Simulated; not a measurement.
Level of theory: DFT PBE, scalar-relativistic, plane waves, PAW. Settings: cutoff 420 eV, Γ-centred meshes spaced at most about 0.3 Å⁻¹, and about 0.25 Å⁻¹ or finer for metals (2π included), Gaussian smearing. No spin polarisation in the final relaxations.

All energies are static (0 K, no zero-point motion).

Two relaxed structures of Si:

A. Space group I4_1/amd (No. 141), tetragonal, a = 3.438 Å, c = 10.619 Å. Around Si lie 6 Si at 2.52–2.56 Å.

B. Space group I4_1/amd (No. 141), tetragonal, a = 4.815 Å, c = 2.649 Å. Si has 4 Si at 2.50 Å and 2 Si at 2.65 Å.

Question: Which would you expect to be lower, and how large is the difference?

Answer: B is lower, by 151 meV/atom. A has space group I4_1/amd (No. 141), 15.7 Å³/atom and no gap on its mesh; B has the beta-tin type, space group I4_1/amd (No. 141), 15.4 Å³/atom and no gap. Both come from invented guesses. A third cell relaxed alike, in Fd-3m, lies 287 meV/atom below the lower of the two. The part of the Crystallography Open Database at hand lists Si in space groups No. 64, 74, 164, 191, 194 and others; sharing a group (Fd-3m) doesn't make a cell the listed structure.

Cells relaxed within their symmetry can be saddle points.

Time and hardware: 3 of the runs behind this (PBE cell relaxation; inputs of 2 to 4 atoms) took 2.5 s to 3.9 min of wall time each, on one thread of Arm Neoverse V1 or Arm Neoverse V2. The hosts were shared, so the times are rough. The program was a development build.
